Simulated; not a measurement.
Consider a crystal of TiGe2 in space group R-3m (No. 166), with Ti on 3a; Ge on 6c.

The calculation used DFT PBE, scalar-relativistic, plane waves, PAW. Cutoff 420 eV, Γ-centred mesh, Gaussian smearing, collinear spin.

The zero of energy is the elements' standard structures at the same level; no fitted shifts are applied.

**Question.** Predict the relaxed structure.

**Answer.**

Space group R-3m:H (No. 166). a = 4.399 Å, b = 4.399 Å, c = 10.590 Å, α = 90.00°, β = 90.00°, γ = 120.00°
```csv
atom,site,symmetry,x,y,z
Ti,3a,-3m,0.0000,0.0000,0.0000
Ge,6c,3m,0.3333,0.6667,0.9192
```

Ti has 8 Ge at 2.67–2.68 Å; Ge is surrounded by 4 Ti at 2.67–2.68 Å and 6 Ge at 3.06–3.12 Å. Another local minimum with the same sites may exist.

**Question.** Where does its energy lie, and is it a metal?

**Answer.** The formation energy is +0.07 eV/atom. The gap on the 12×12×12 mesh of the 3-atom cell is 0 eV (a metal) and the net moment per atom is 0.16 μB. The moment by site is Ti 0.4 μB. The separate elements lie lower, so it is unstable against them.

The last run used collinear spin and Gaussian smearing of 0.10 eV. Another magnetic order may lie lower. Symmetry constrained the relaxation, so the result can be a saddle point. Another cell of TiGe2 relaxed alike but without spin, in P4/mmm, lies 0.38 eV/atom lower, so this cell isn't the stable form at this level. Site moments count only spheres around the atoms; the net moment includes the space between them.

Wall time of the runs with 3 atoms in the input, where recorded: PBE single point (2 runs), 3.3 to 12 s each; PBE cell relaxation (3 runs), 61 s to 5.2 min each. They ran on one thread of Arm Neoverse V1. Launch command: `dft run input.yaml --threads 1 --pin off --max-ram 2560MiB --backend cpu --events-out ev --progress --plain --runs-dir out`. The times give a sense of scale, and aren't a controlled comparison. The hosts were shared, and the program was a development build.
